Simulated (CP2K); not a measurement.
An input for CP2K 2026.2 (NiO2):

The input nio2_scf.inp:

```
&GLOBAL
  PROJECT nio2_scf
  RUN_TYPE ENERGY_FORCE
  PRINT_LEVEL LOW
&END GLOBAL
&FORCE_EVAL
  METHOD QS
  STRESS_TENSOR ANALYTICAL
  &DFT
    BASIS_SET_FILE_NAME BASIS_MOLOPT
    POTENTIAL_FILE_NAME POTENTIAL_UZH
    UKS T
    MULTIPLICITY 1
    PLUS_U_METHOD LOWDIN
    &MGRID
      CUTOFF 900
      REL_CUTOFF 60
      NGRIDS 5
    &END MGRID
    &QS
      METHOD GPW
      EPS_DEFAULT 1.0E-9
    &END QS
    &SCF
      SCF_GUESS ATOMIC
      EPS_SCF 2.0E-5
      MAX_SCF 25
      &OT ON
        MINIMIZER DIIS
        PRECONDITIONER FULL_ALL
        ENERGY_GAP 0.002
      &END OT
      &OUTER_SCF ON
        EPS_SCF 2.0E-5
        MAX_SCF 5
      &END OUTER_SCF
    &END SCF
    &XC
      &XC_FUNCTIONAL
        &MGGA_X_R2SCAN
        &END MGGA_X_R2SCAN
        &MGGA_C_R2SCAN
        &END MGGA_C_R2SCAN
      &END XC_FUNCTIONAL
    &END XC
    &PRINT
      &MULLIKEN ON
      &END MULLIKEN
      &MO_CUBES ON
        NHOMO 1
        NLUMO 4
        WRITE_CUBE F
      &END MO_CUBES
      &E_DENSITY_CUBE ON
        STRIDE 2
      &END E_DENSITY_CUBE
      &V_HARTREE_CUBE ON
        STRIDE 2
      &END V_HARTREE_CUBE
      &ELF_CUBE ON
        STRIDE 2
      &END ELF_CUBE
    &END PRINT
  &END DFT
  &SUBSYS
    &CELL
      A 2.7622305600 1.5947745600 8.3512633200
      B -1.3811152800 0.7973872800 4.1756316600
      C 0.0000000000 -1.5947745600 4.1756316600
      PERIODIC XYZ
      MULTIPLE_UNIT_CELL 1 1 1
    &END CELL
    &COORD
      SCALED
      Ni1 0.0000000000 0.0000000000 0.0000000000
      Ni2 0.5000000000 0.0000000000 0.0000000000
      O   0.1260000000 0.2520000000 0.2520000000
      O   0.6260000000 0.2520000000 0.2520000000
      O   0.3740000000 0.7480000000 0.7480000000
      O   0.8740000000 0.7480000000 0.7480000000
    &END COORD
    &TOPOLOGY
      MULTIPLE_UNIT_CELL 1 1 1
    &END TOPOLOGY
    &KIND Ni1
      ELEMENT Ni
      BASIS_SET DZVP-MOLOPT-SR-GTH-q18
      POTENTIAL GTH-SCAN-q18
      MAGNETIZATION 4.0
      &DFT_PLUS_U
        L 2
        U_MINUS_J [eV] 5.0
        &ENFORCE_OCCUPATION ON
          NELEC 3 3
          ORBITALS -1 1 0 -2 2
          MAX_SCF 12
          EPS_SCF 1.0E-12
          SMEAR F
        &END ENFORCE_OCCUPATION
      &END DFT_PLUS_U
    &END KIND
    &KIND Ni2
      ELEMENT Ni
      BASIS_SET DZVP-MOLOPT-SR-GTH-q18
      POTENTIAL GTH-SCAN-q18
      MAGNETIZATION -4.0
      &DFT_PLUS_U
        L 2
        U_MINUS_J [eV] 5.0
        &ENFORCE_OCCUPATION ON
          NELEC 3 3
          ORBITALS -1 1 0 -2 2
          MAX_SCF 12
          EPS_SCF 1.0E-12
          SMEAR F
        &END ENFORCE_OCCUPATION
      &END DFT_PLUS_U
    &END KIND
    &KIND O
      BASIS_SET DZVP-MOLOPT-SR-GTH-q6
      POTENTIAL GTH-SCAN-q6
    &END KIND
    &PRINT
      &ATOMIC_COORDINATES ON
      &END ATOMIC_COORDINATES
      &CELL ON
      &END CELL
      &SYMMETRY ON
      &END SYMMETRY
    &END PRINT
  &END SUBSYS
  &PRINT
    &FORCES ON
    &END FORCES
    &STRESS_TENSOR ON
    &END STRESS_TENSOR
  &END PRINT
&END FORCE_EVAL
```

Potentials or basis: POTENTIAL_UZH Ni GTH-SCAN-q18, O GTH-SCAN-q6; DZVP-MOLOPT-SR-GTH basis.

The run is started by

```bash
$ OMP_NUM_THREADS=4 cp2k.psmp -i nio2_scf.inp -o nio2_scf.out
```

**Question.** What does the program do with it?

**Answer.** The run stopped without a result. It printed:

nio2_scf.out:

```text

 CP2K| version string:                                       CP2K version 2026.2
 CP2K| Input file name                                              nio2_scf.inp

 GLOBAL| Force Environment number                                              1
 GLOBAL| Basis set file name                                        BASIS_MOLOPT
 GLOBAL| Potential file name                                       POTENTIAL_UZH
 GLOBAL| MM Potential file name                                     MM_POTENTIAL
 GLOBAL| Coordinate file name                                      __STD_INPUT__
 GLOBAL| Method name                                                        CP2K
[... 43 lines left out ...]
 *******************************************************************************
 *   ___                                                                       *
 *  /   \                                                                      *
 * [ABORT]                                                                     *
 *  \___/        Magnetization value cannot be imposed for this atom type      *
 *    |                                                                        *
 *  O/|                                                                        *
 * /| |                                                                        *
 * / \                                                    qs_kind_types.F:3524 *
 *******************************************************************************

 ===== Routine Calling Stack =====

            1 CP2K
```

Timing: the r2SCAN+U single point behind this (6 atoms in its input) lasted 0.44 s of wall time on 4 threads of Arm Neoverse N1. The host was shared with other jobs.
